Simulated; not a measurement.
## Two states of MnGeF6

```yaml
crystal:
  lattice:
    - [2.57383, 4.44132, -0.07693]
    - [-2.52978, 4.41589, 0.03190]
    - [-0.10948, -2.97505, 4.59472]
  atoms:
    - { symbol: Ge, position: [0.94074, 0.02761, 0.95683] }
    - { symbol: Mn, position: [0.55605, 0.49394, 0.54483] }
    - { symbol: F, position: [0.35098, 0.85568, 0.26003] }
    - { symbol: F, position: [0.97824, 0.37085, 0.20869] }
    - { symbol: F, position: [0.82114, 0.01525, 0.29927] }
    - { symbol: F, position: [0.57127, 0.22496, 0.71484] }
    - { symbol: F, position: [0.92387, 0.62462, 0.68056] }
    - { symbol: F, position: [0.16931, 0.98800, 0.72272] }
```

Single point with PBE, with U_eff = 5.34 eV on Mn d (atomic projectors). Cutoff 420 eV, PAW datasets, 4×4×4 Γ-centred k mesh, fermi-dirac filling (width 0.1 eV).

State A: no moments (no spin polarisation). State B: Mn2 up (collinear spin).

Problem. Compare the two self-consistent states.

Solution. State B is lower by 710.1 meV an atom at zero smearing; in free energy at this smearing B lies -701.5 meV an atom from A.

```json
{"state": "A", "free energy (meV/atom)": "701.5", "largest moment in a small sphere (μB)": "0.00", "net moment (μB/cell)": "0.00", "gap on mesh (eV)": "metal", "pressure (GPa)": "-3.1", "largest force (eV/Å)": "4.46"}
{"state": "B", "free energy (meV/atom)": "0.0", "largest moment in a small sphere (μB)": "4.05", "net moment (μB/cell)": "5.00", "gap on mesh (eV)": "1.88", "pressure (GPa)": "0.9", "largest force (eV/Å)": "4.52"}
```

Origin: a cell with some sites substituted, so it need not be a known compound. Caveats: atoms or cell far from equilibrium; odd electron count without spin polarisation, so a magnetic state may lie lower; the Fermi level lies in a narrow band between gaps, which spin or distortion may split; the k mesh is coarse if the cell is a metal.

Time and hardware: of two timed runs behind this (inputs of 8 atoms), the shorter took 38 s of wall time and the longer 41 s, on one thread (processor not recorded). The program was a development build.
